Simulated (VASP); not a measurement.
Here is a VASP 6.6.1 calculation.

File INCAR:

```
ALGO = Fast ; EDIFF = 1E-7
ENCUT = 520 ; GGA = PE
ISIF = 2 ; ISMEAR = 0
LASPH = T ; LCHARG = F
LREAL = F ; LWAVE = F
NBANDS = 24 ; NELM = 60
PREC = Accurate ; SIGMA = 0.01
```

The input KPOINTS:

```
k-points
0
Gamma
  6 6 4
```

Contents of POSCAR:

```
CsBr
1.0
    6.2157315940      0.0000000000      0.0000000000
   -3.1078657970      5.3829814635      0.0000000000
    0.0000000000      0.0000000000      7.2620982629
Cs Br
2 2
Direct
    0.3333333333      0.6666666667     -0.0625094283
    0.6666666667      0.3333333333      0.4374905717
    0.3333333333      0.6666666667      0.4375094283
    0.6666666667      0.3333333333      0.9375094283
```

Potentials or basis: VASP PAW PBE potentials, release 64 (Cs_sv, Br).

Run with:

```console
$ cat potpaw_PBE.64/Cs_sv/POTCAR potpaw_PBE.64/Br/POTCAR > POTCAR
$ mpirun -np 1 vasp_std > vasp.out
```

Task: Estimate the pressure.

Result: 0.2 GPa.

Task: Predict the band gap on the k mesh.

Result: 4.06 eV, direct.

Stress tensor (GPa, compression positive):
```
0.15 0.00 0.00
0.00 0.15 0.00
0.00 0.00 0.25
```

Caveat: spin-orbit coupling is left out, which moves the levels of the heavy elements. A hybrid or GW would open this gap; PBE tends to underestimate it.

Time and hardware: the PBE single point behind this (4 atoms in its input) took 1.8 min of wall time on one MPI rank of AMD EPYC 9R45 (Zen 5). The host was shared with other jobs, which can slow a run.
